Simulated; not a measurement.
# Relaxation of CuTe2

The start is CuTe2, a structure type of another compound, with these elements put in. Where does it settle when we relax cell and atoms, and what is it like there?

Method: DFT, PBE, no spin polarisation, plane waves, PAW.

## Step 1: The structure

Symmetry: Pa-3, No. 205, cubic system. The conventional cell has a = 6.434 Å, b = 6.434 Å, c = 6.434 Å, α = 90.00°, β = 90.00°, γ = 90.00°. Around Te (site symmetry 3) lie 1 Te at 2.67 Å and 3 Cu at 2.68 Å. Around Cu (site symmetry -3) lie 6 Te at 2.68 Å.

The coordinates stand in the input below.

The first density is read from a saved solution for the starting cell.

## Step 2: Relaxing

Input file input.yaml:

```yaml
crystal:
  lattice:
    - [6.433893, 0.0, 0.0]
    - [0.0, 6.433893, 0.0]
    - [0.0, 0.0, 6.433893]
  atoms:
    - { symbol: Te, position: [0.38, 0.38, 0.38] }
    - { symbol: Te, position: [0.12, 0.62, 0.88] }
    - { symbol: Te, position: [0.88, 0.12, 0.62] }
    - { symbol: Te, position: [0.62, 0.88, 0.12] }
    - { symbol: Te, position: [0.62, 0.62, 0.62] }
    - { symbol: Te, position: [0.88, 0.38, 0.12] }
    - { symbol: Te, position: [0.12, 0.88, 0.38] }
    - { symbol: Te, position: [0.38, 0.12, 0.88] }
    - { symbol: Cu, position: [0.0, 0.0, 0.0] }
    - { symbol: Cu, position: [0.5, 0.0, 0.5] }
    - { symbol: Cu, position: [0.5, 0.5, 0.0] }
    - { symbol: Cu, position: [0.0, 0.5, 0.5] }
  symmetry: { tolerance: 0.0003 }
kpoints:
  mp_grid: { grid: [5, 5, 5], shift: [0, 0, 0] }
magnetization:
  spin_polarized: false
scf:
  occupations: { method: fermi_dirac }
  lower_state_search: "off"
hamiltonian:
  pseudopotentials: { kind: paw }
  xc: pbe
basis:
  ecutwfc: 420
  fft_grid_basis: typed
relax:
  max_steps: 80
  cell: { p_target: 0.0 }
output:
  forces: true
  stress: true
  eigenvalues: true
  bader: true
  populations: true
  elf: true
  write_potential: true
  volumetric_format: npy
  dos:
    e_range: [-12, 8]
    de: 0.05
    projected: { site_lists: { Cu: [Cu], Te: [Te] } }
checkpoint:
  read: saved_state
```

The run is started by

```console
dft run input.yaml --threads 2 --pin off --max-ram 2560MiB --backend cpu --events-out ev --progress --plain --runs-dir out
```

Standard output (excerpt; [...] marks lines left out):

```text
Warning: checkpoint.read: basis.xc_grid differs: saved 1, current 2 (points along each axis for each point of the dense box; where the key is left out runs that use forces, runs that use the stress, dielectric runs by a finite field, finite-displacement phonons, runs of [...]
Warning: RAYON_NUM_THREADS=2 ignored (pool sized by the plan → 2); use --threads N
[...]
Pseudopotentials: kind: paw
Pseudopotential: Te, paw, valence charge 16, recommended cutoff 420 eV (normal), Te.paw
Pseudopotential: Cu, paw, valence charge 19, recommended cutoff 420 eV (normal), Cu.paw
Functional definition: PBE
[...]
Crystal: 12 atoms, lattice volume = 266.331 Å³
Basis set: ecut = 420 eV, 5185 PW (Γ), exchange–correlation on 90×90×90 points (8 copies of the dense FFT grid, shifted against one another)
Bands: 123, of which v1, the nominal top of the filled ones, is band 102 counted from 1 (101 counted from 0)
Symmetry: 24 space group operations
Space group: Pa-3 (ITA 205), of the structure as read, at distance tolerance 1.9e-3 Å
k-points: 11 of 125
[...]
SCF iter   1: F=—  HF=-82339.596217 eV  |F-HF|=—  |Δ(HF+E_count)|=         —  Δρ=9.05e-4  dr2=2.82e-3  ethr=1.73e-6  ⟨swp⟩=3.3  Hψ=8387  notcnv=0
[...]
relax step   1: F+E_penalty+E_count = -82339.59645881 eV  Δ(F+E_penalty+E_count) = +0.000e0 eV  max|allowed force component| = 5.091e-1 eV/Å  Δτ_max = 0.0000 Å  P = +8.740 GPa  Ω = 266.331 Å³  (6 SCF iters, dr2 threshold 1.00e-7 eV, accepted)
[...]
relax step   5: F+E_penalty+E_count = -82340.38378462 eV  Δ(F+E_penalty+E_count) = -2.339e-3 eV  max|allowed force component| = 7.433e-3 eV/Å  Δτ_max = 0.0017 Å  P = +0.098 GPa  Ω = 294.175 Å³  energy of the carried Pulay correction = -8.170e-3 eV  (6 SCF iters, dr2 threshold 5.33e-7 eV, accepted)
[...]
relax step   6: F+E_penalty+E_count = -82340.38398580 eV  Δ(F+E_penalty+E_count) = -2.012e-4 eV  max|allowed force component| = 6.754e-4 eV/Å  Δτ_max = 0.0026 Å  P = +0.018 GPa  Ω = 294.787 Å³  energy of the carried Pulay correction = -8.340e-3 eV  (6 SCF iters, dr2 threshold 2.41e-8 eV, accepted)
[...]
SCF iter   1: F=—  HF=-82340.369969 eV  |F-HF|=—  |Δ(HF+E_count)|=         —  Δρ=9.42e-4  dr2=6.40e-5  ethr=1.17e-7  ⟨swp⟩=4.7  Hψ=9514  notcnv=0
[...]
```

## Step 3: More of the same log

The log, continued:

```text
SCF iter   2: F=—  HF=-82340.385352 eV  |F-HF|=—  |Δ(HF+E_count)|=   1.54e-2  Δρ=4.78e-4  dr2=1.58e-5  ethr=3.14e-8  ⟨swp⟩=2.0  Hψ=1861  notcnv=0
SCF iter   3: F=—  HF=-82340.390592 eV  |F-HF|=—  |Δ(HF+E_count)|=   5.24e-3  Δρ=2.36e-5  dr2=2.31e-7  ethr=7.76e-9  ⟨swp⟩=2.0  Hψ=1860  notcnv=0
SCF iter   4: F=—  HF=-82340.390602 eV  |F-HF|=—  |Δ(HF+E_count)|=   1.05e-5  Δρ=6.98e-6  dr2=8.70e-8  ethr=1.13e-10  ⟨swp⟩=2.0  Hψ=2475  notcnv=0
SCF iter   5: F=—  HF=-82340.390602 eV  |F-HF|=—  |Δ(HF+E_count)|=   2.35e-8  Δρ=1.96e-6  dr2=9.49e-9  ethr=4.27e-11  ⟨swp⟩=2.0  Hψ=1693  notcnv=0
SCF iter   6: F=—  HF=-82340.390602 eV  |F-HF|=—  |Δ(HF+E_count)|=   3.32e-8  Δρ=5.51e-7  dr2=1.43e-9  ethr=4.65e-12  ⟨swp⟩=2.0  Hψ=1824  notcnv=0
SCF iter   7: F=—  HF=-82340.390602 eV  |F-HF|=—  |Δ(HF+E_count)|=  6.84e-10  Δρ=3.18e-7  dr2=4.61e-10  ethr=1.00e-12  ⟨swp⟩=1.1  Hψ=1354  notcnv=0
SCF iter   8: F=-82340.390602 eV  HF=-82340.390602 eV  |F-HF|=0.00e0  |Δ(HF+E_count)|=  1.46e-11  Δρ=3.86e-8  dr2=5.10e-12  ethr=1.00e-12  ⟨swp⟩=6.5  Hψ=6475  notcnv=0
SCF 7 converged in 8 iterations: F = -82340.390602 eV  dr2 = 5.10e-12
relax step   7: F+E_penalty+E_count = -82340.39060207 eV  Δ(F+E_penalty+E_count) = -6.616e-3 eV  max|allowed force component| = 8.050e-4 eV/Å  Δτ_max = 0.0000 Å  P = +0.004 GPa  Ω = 294.787 Å³  stress off target by 4.15e-3 GPa  SCF on the basis re-selected at this cell (its energy is not comparable with the rows above)  (8 SCF iters)
basis re-selected at this cell: Δ(F+E_penalty+E_count) = -6.616e-3 eV, ΔP = -0.014 GPa vs the last step (what re-selecting the basis moved, of the pressure what is left beyond the Pulay correction that the steps carried, after the strain that the cell walked since its last selection, with what the two solves' SCF thresholds leave and, on support functions, any second-order correction that the steps lacked; it is no measure of the basis error at this ecutwfc). This SCF's stress stands 4.15e-3 GPa from its target on what of the cell is left free (relax.cell.stress_tol is 5.00e-2 GPa) and its largest allowed force component is 8.05e-4 eV/Å (relax.f_tol is 1.00e-2 eV/Å): within both
SCF converged after 8 iterations
Free energy (F): -82340.390602 eV
Harris-Foulkes:  -82340.390602 eV  (|F-HF|=0.00e0)
Internal energy: -82340.123230 eV  (E = F + TS)
E sigma→0 (E₀):  -82340.256916 eV
Entropy (-TS):   -0.267372 eV (-22.281 meV/atom)
Fermi energy:    11.118597 eV
--- Per-component energies (eV) ---
  E_band       = -3689.386924
  E_kinetic    = 2639.020309
  E_local      = -29944.155123  (includes V_loc(G=0)·N_el)
  E_nonlocal   = -903.153736
  E_hartree    = 15343.235365
  E_xc         = -1347.469676
  E_vxc        = -1288.703974  (∫ρ·V_xc dr)
  E_paw        = -43967.516381  (= ΣΔE_a)
  E_vpaw       = -4878.865022  (= ΣTr[D̂ρ^β])
  E_aug_tail   = -0.000136  (compensation charges beyond the density's cutoff)
  E_ewald      = -24160.083852
  E_smearing   = -0.267372  (= −TS)
  E_closure    = -0.000000  (closes the sum)
  Σ components = -82340.390602   (vs F -82340.390602, Δ=0.00e0)
--- Forces (eV/Å), atoms counted from 1 ---
  atom   1  Te     0.00080500     0.00080500     0.00080500
  atom   2  Te    -0.00080500    -0.00080500     0.00080500
  atom   3  Te     0.00080500    -0.00080500    -0.00080500
  atom   4  Te    -0.00080500     0.00080500    -0.00080500
  atom   5  Te    -0.00080500    -0.00080500    -0.00080500
  atom   6  Te     0.00080500     0.00080500    -0.00080500
  atom   7  Te    -0.00080500     0.00080500     0.00080500
  atom   8  Te     0.00080500    -0.00080500     0.00080500
  atom   9  Cu    -0.00000000     0.00000000    -0.00000000
  atom  10  Cu    -0.00000000     0.00000000     0.00000000
  atom  11  Cu     0.00000000    -0.00000000    -0.00000000
  atom  12  Cu    -0.00000000     0.00000000    -0.00000000
  max |Σ_I F_I| component: 5.42e-19 eV/Å
--- Stress (GPa, compression-positive) ---
        0.004145      -0.000000      -0.000000
       -0.000000       0.004145       0.000000
       -0.000000       0.000000       0.004145
  P = ⅓ Tr σ = 0.0041 GPa (0.041 kbar)
--- Band table (eV; the first three rows and the last of 11) ---
  k-point 0: bands = ["-101.4711", "-101.4711", "-101.4711", "-101.4711", "-58.8552", "-58.8552", "-58.8552", "-58.8552", "-58.8552", "-58.8552", "-58.8552", "-58.8552", "-58.8500", "-58.8500", "-58.8500", "-58.8500", "-26.1787", "-26.1787", "-26.1787", "-26.1760", "-26.0986", "-26.0986", "-26.0986", "-26.0950", "-26.0950", "-26.0936", "-26.0936", "-26.0936", "-26.0674", "-26.0636", "-26.0636", "-26.0634", "-26.0634", "-26.0634", "-26.0633", "-26.0633", "-26.0633", "-26.0612", "-26.0612", "-26.0612", "-25.9734", "-25.9734", "-25.9734", "-25.9714", "-25.9714", "-25.9714", "-25.9702", "-25.9702", "-25.9702", "-25.9693", "-25.9693", "-25.9680", "-25.9680", "-25.9667", "-25.9667", "-25.9667", "-2.3266", "-0.7254", "-0.7254", "-0.7254", "0.4291", "0.4291", "0.4291", "1.3561", "6.0880", "6.0880", "6.0880", "6.5749", "6.5749", "6.5749", "6.6009", "6.6009", "6.6009", "7.2462", "7.2462", "7.6228", "7.6228", "7.6228", "7.6974", "7.6974", "7.7961", "8.3153", "8.3153", "8.3153", "8.3755", "8.3755", "8.4040", "8.4040", "8.4040", "8.4864", "8.5085", "8.5085", "8.5085", "9.1745", "9.1745", "9.1745", "9.3282", "9.3282", "9.3282", "11.2569", "11.3365", "11.3365", "11.3365", "12.2313", "12.2313", "13.3826", "13.3826", "13.3826", "13.8576", "15.7745", "15.7745", "15.7745", "16.5032", "16.5032", "16.5032", "17.2342", "17.3839", "17.3839", "17.3839", "17.8378", "17.8378", "17.8378", "18.1491"]
  k-point 1: bands = ["-101.4711", "-101.4711", "-101.4711", "-101.4711", "-58.8552", "-58.8552", "-58.8552", "-58.8552", "-58.8552", "-58.8552", "-58.8552", "-58.8552", "-58.8500", "-58.8500", "-58.8500", "-58.8500", "-26.1787", "-26.1786", "-26.1784", "-26.1763", "-26.0983", "-26.0983", "-26.0983", "-26.0954", "-26.0949", "-26.0940", "-26.0940", "-26.0938", "-26.0671", "-26.0641", "-26.0641", "-26.0637", "-26.0635", "-26.0633", "-26.0632", "-26.0628", "-26.0625", "-26.0612", "-26.0612", "-26.0611", "-25.9734", "-25.9733", "-25.9731", "-25.9716", "-25.9715", "-25.9712", "-25.9706", "-25.9699", "-25.9699", "-25.9696", "-25.9690", "-25.9682", "-25.9677", "-25.9669", "-25.9668", "-25.9667", "-2.2240", "-0.9873", "-0.7107", "-0.7088", "0.4672", "0.4896", "0.5291", "1.2330", "5.8098", "5.8721", "6.0321", "6.1658", "6.4304", "6.5287", "6.5324", "7.1119", "7.2070", "7.3650", "7.5132", "7.5529", "7.6299", "7.7323", "7.7515", "7.7919", "7.9385", "8.2545", "8.2559", "8.3553", "8.3568", "8.3848", "8.3883", "8.4035", "8.4325", "8.4522", "8.4981", "8.5242", "8.6000", "8.9728", "9.0855", "9.2936", "9.3022", "9.5289", "9.6586", "10.8187", "11.4091", "11.4428", "11.5929", "11.9680", "12.1758", "12.8351", "13.0829", "13.2339", "14.2290", "15.4988", "15.4992", "15.9111", "16.1153", "16.4089", "16.4416", "16.6934", "16.8622", "17.1454", "17.3681", "17.6179", "18.0977", "18.2015", "18.2416"]
  k-point 2: bands = ["-101.4711", "-101.4711", "-101.4711", "-101.4711", "-58.8552", "-58.8552", "-58.8552", "-58.8552", "-58.8552", "-58.8552", "-58.8552", "-58.8552", "-58.8500", "-58.8500", "-58.8500", "-58.8500", "-26.1786", "-26.1786", "-26.1777", "-26.1769", "-26.0976", "-26.0976", "-26.0975", "-26.0964", "-26.0947", "-26.0947", "-26.0946", "-26.0942", "-26.0663", "-26.0652", "-26.0644", "-26.0642", "-26.0634", "-26.0633", "-26.0628", "-26.0627", "-26.0616", "-26.0613", "-26.0613", "-26.0611", "-25.9733", "-25.9733", "-25.9723", "-25.9719", "-25.9718", "-25.9714", "-25.9708", "-25.9702", "-25.9693", "-25.9693", "-25.9688", "-25.9686", "-25.9672", "-25.9672", "-25.9671", "-25.9668", "-1.9277", "-1.4800", "-0.6850", "-0.6830", "0.5528", "0.6029", "0.6719", "0.9521", "5.4815", "5.4829", "5.9765", "6.2350", "6.2688", "6.3484", "7.2366", "7.3408", "7.3604", "7.3826", "7.4461", "7.7139", "7.7737", "7.8047", "7.8402", "7.9724", "8.0791", "8.2105", "8.2397", "8.3215", "8.3579", "8.3723", "8.4029", "8.4030", "8.5193", "8.5211", "8.5694", "8.6377", "8.7307", "8.8763", "8.9603", "9.1641", "9.7416", "9.8017", "9.8725", "10.6279", "10.8273", "11.1864", "11.9497", "12.0180", "12.2522", "12.5159", "12.6079", "12.8777", "14.6567", "14.7426", "14.8002", "15.6061", "15.6739", "15.9011", "16.4080", "16.6838", "17.0446", "17.2234", "17.3209", "17.4779", "18.1702", "18.3512", "18.5826"]
  k-point 10: bands = ["-101.4711", "-101.4711", "-101.4711", "-101.4711", "-58.8552", "-58.8552", "-58.8552", "-58.8552", "-58.8552", "-58.8552", "-58.8552", "-58.8552", "-58.8500", "-58.8500", "-58.8500", "-58.8500", "-26.1780", "-26.1780", "-26.1780", "-26.1777", "-26.0983", "-26.0983", "-26.0979", "-26.0979", "-26.0941", "-26.0938", "-26.0938", "-26.0936", "-26.0649", "-26.0645", "-26.0645", "-26.0644", "-26.0632", "-26.0632", "-26.0632", "-26.0628", "-26.0619", "-26.0619", "-26.0616", "-26.0616", "-25.9723", "-25.9723", "-25.9721", "-25.9721", "-25.9714", "-25.9709", "-25.9709", "-25.9707", "-25.9700", "-25.9696", "-25.9696", "-25.9692", "-25.9670", "-25.9670", "-25.9668", "-25.9668", "-1.3002", "-1.0851", "-1.0765", "-1.0765", "0.3897", "0.3897", "0.4485", "0.5102", "5.7855", "5.9220", "5.9220", "6.0138", "6.9085", "6.9085", "7.0748", "7.4413", "7.4413", "7.5148", "7.6392", "7.6392", "8.1790", "8.1790", "8.1957", "8.2540", "8.2540", "8.3166", "8.3166", "8.3477", "8.3687", "8.3687", "8.3882", "8.4009", "8.5394", "8.5394", "8.6574", "8.8371", "8.8371", "9.0575", "9.2060", "9.2060", "9.2764", "9.6806", "9.6806", "9.9138", "10.9205", "10.9205", "11.0651", "11.0651", "12.1121", "12.3064", "12.3590", "12.3590", "14.0500", "14.5180", "14.5180", "14.6004", "15.8542", "15.8542", "16.2390", "16.7056", "16.7056", "16.8224", "17.1610", "17.1610", "17.6946", "17.6946", "18.0849"]
--- Relaxed structure (6 steps of the walk, 6 accepted, 1 SCFs on fresh bases) ---
  F+E_penalty+E_count = -82340.39060207 eV   max|allowed force component| = 8.050e-4 eV/Å   (the final SCF, on the basis selected at the relaxed cell)
  cell:  # Å, volume = 294.7866 Å³
    - [6.655324523755801, -1.300002712461384e-33, -7.703719777548943e-34]
    - [-7.864213939581212e-34, 6.655324523755801, 0.0]
    - [-7.703719777548943e-34, 0.0, 6.655324523755801]
  atoms:
    - { symbol: Te, position: [0.37739379768444126, 0.37739379768444126, 0.37739379768444126] }
    - { symbol: Te, position: [0.1226062023155586, 0.6226062023155586, 0.8773937976844415] }
    - { symbol: Te, position: [0.8773937976844415, 0.1226062023155586, 0.6226062023155586] }
    - { symbol: Te, position: [0.6226062023155586, 0.8773937976844415, 0.1226062023155586] }
    - { symbol: Te, position: [0.6226062023155586, 0.6226062023155586, 0.6226062023155586] }
    - { symbol: Te, position: [0.8773937976844415, 0.37739379768444126, 0.1226062023155586] }
    - { symbol: Te, position: [0.12260620231555859, 0.8773937976844415, 0.37739379768444126] }
    - { symbol: Te, position: [0.37739379768444126, 0.1226062023155586, 0.8773937976844415] }
    - { symbol: Cu, position: [-5.280110824226102e-19, 1.0953421390681784e-19, 9.829993555740059e-20] }
    - { symbol: Cu, position: [0.5, 1.0953421390681797e-19, 0.5] }
    - { symbol: Cu, position: [0.5, 0.5, 9.82999355574006e-20] }
    - { symbol: Cu, position: [-5.280110824226085e-19, 0.5, 0.5] }
--- Löwdin populations: 12 sites ---
  site symbol       q [e]
     0     Te     16.1448
     1     Te     16.1448
     2     Te     16.1448
     3     Te     16.1448
     4     Te     16.1448
     5     Te     16.1448
     6     Te     16.1448
     7     Te     16.1448
     8     Cu     18.4605
     9     Cu     18.4605
    10     Cu     18.4605
    11     Cu     18.4605
  spilling = 0.004902 (of n_electrons = 204.000000)
--- Bader charges: 12 sites ---
  site symbol  charge [e]  shift [e]
     0     Te     -0.1015     0.0015
     1     Te     -0.1015     0.0015
     2     Te     -0.1015     0.0015
     3     Te     -0.1015     0.0015
     4     Te     -0.1015     0.0015
     5     Te     -0.1015     0.0015
     6     Te     -0.1015     0.0015
     7     Te     -0.1015     0.0015
     8     Cu      0.2030     0.0031
     9     Cu      0.2030     0.0031
    10     Cu      0.2030     0.0031
    11     Cu      0.2030     0.0031
  estimated error of the sums over rays = 4.0e-4 e
```

Run time: 4.4 min. Hardware: 2 threads of Arm Neoverse N1, shared host; peak memory 0.91 GiB.

The steps of the relaxation:

```csv
step,energy from step 1 (eV/cell),largest force component (eV/Å),pressure (GPa),volume (Å³)
1,0.0000,0.5091,8.74,266.33
2,-0.5171,0.2561,-3.11,307.26
3,-0.7573,0.1217,-0.65,295.64
4,-0.7850,0.0129,0.46,292.62
5,-0.7873,0.0074,0.10,294.18
6,-0.7875,0.0007,0.02,294.79
7,-0.7941,0.0008,0.00,294.79
```

Step 1 is the start. Step 7 repeats the geometry before on a plane-wave basis chosen anew for that cell, so the energy can jump there without any move; the table keeps such jumps.

| input's cell | before | after | change |
| --- | --- | --- | --- |
| a (Å) | 6.434 | 6.655 | +3.4 % |
| b (Å) | 6.434 | 6.655 | +3.4 % |
| c (Å) | 6.434 | 6.655 | +3.4 % |
| volume (Å³/atom) | 22.19 | 24.57 | +10.7 % |

The largest move, 0.03 Å, apart from the change of the cell, is shared by several atoms, Te1 among them.

## Step 4: Total and projected density of states

Counts of states in windows (eV from the Fermi level; tetrahedra), total and projected:

```csv
from,to,total,Cu s,Cu d,Te p
-4.5,-4.0,3.22,0.13,0.75,2.18
-4.0,-3.5,5.92,0.14,2.74,2.91
-3.5,-3.0,11.18,0.18,7.12,3.67
-3.0,-2.5,23.00,0.15,19.85,2.69
-2.5,-2.0,7.00,0.06,3.51,3.17
-2.0,-1.5,3.43,0.07,0.90,2.21
-1.5,-1.0,3.96,0.06,1.21,2.40
-1.0,-0.5,2.90,0.05,0.73,1.92
-0.5,0.0,4.29,0.07,0.87,3.16
0.0,0.5,3.35,0.04,0.61,2.55
0.5,1.0,0.95,0.01,0.13,0.77
1.0,1.5,4.24,0.17,0.16,3.53
1.5,2.0,3.30,0.09,0.09,2.81
2.0,2.5,0.36,0.00,0.00,0.32
2.5,3.0,0.82,0.37,0.00,0.22
3.0,3.5,2.48,1.11,0.01,0.71
```

## Step 5: Charges

Gathered by element (positive charge: electrons given up): Löwdin charges also hold the electrons that the projection spills.

```csv
element,atoms,Bader charge (e),Bader volume (Å³),Löwdin charge (e)
Te,8,-0.10,29.6,-0.15
Cu,4,+0.20,14.6,+0.54
```

The Löwdin projection spills 0.5 % of the electrons and depends on the orbitals chosen; where it disagrees with Bader's partition, neither is an observable.

## Step 6: Fields in real space

Maps in the plane spanned by b and c at height 0.377 along a (axes of the input's cell), one cell: b runs left to right (20 points from zero), c bottom to top (20 points), 90° apart. Near the nuclei they are pseudo-fields.

Valence density. Ten steps from '0' (0.05 e/Å³) to '9' (14.80 e/Å³), finer at the low end (step k begins (100^(k/10) - 1)/99 of the way up):
```
36885321123221000012
48997421112211000012
48997421011110000012
35775310000000000002
23443210000000000001
12221100000000000001
11111000000000000001
21110001110000000011
32111122221100000112
43211234432100000123
32112358863210000122
21112479984210000112
11012479984210000011
00001357753200000000
00001234432100000000
00000112221100000000
00000011111100000000
01110001112110000000
12222111123210000001
23443211234321000001
```

ELF. Ten even steps from '0' (0.00) to '9' (0.65):
```
64115895222223210157
61002796222234310157
71002796322343210168
85226895212332110159
98778862111222110149
89998620001222211125
35664211112233321123
22232346654333322222
22224888777532222222
22238987667742112222
22259851146751012322
22269720016751013432
22369720017861012343
21259862258951011233
11126887789941011222
10002689998521112222
21111246653321123332
45664323222222223333
77788842222222222235
76678983222222211247
```

Atoms within 0.2 Å of the plane, in fractions of b and c: Te at (0.38, 0.38), Te at (0.12, 0.88).

Scans along the contacts give these minima of the density:

```csv
contact,length (Å),minimum at (fraction),density (e/Å³),ELF
Te1–Cu10,2.764,0.55,0.294,0.34
Te1–Te5,2.827,0.50,0.418,0.66
```

(Part 1 of 2 ends here.)
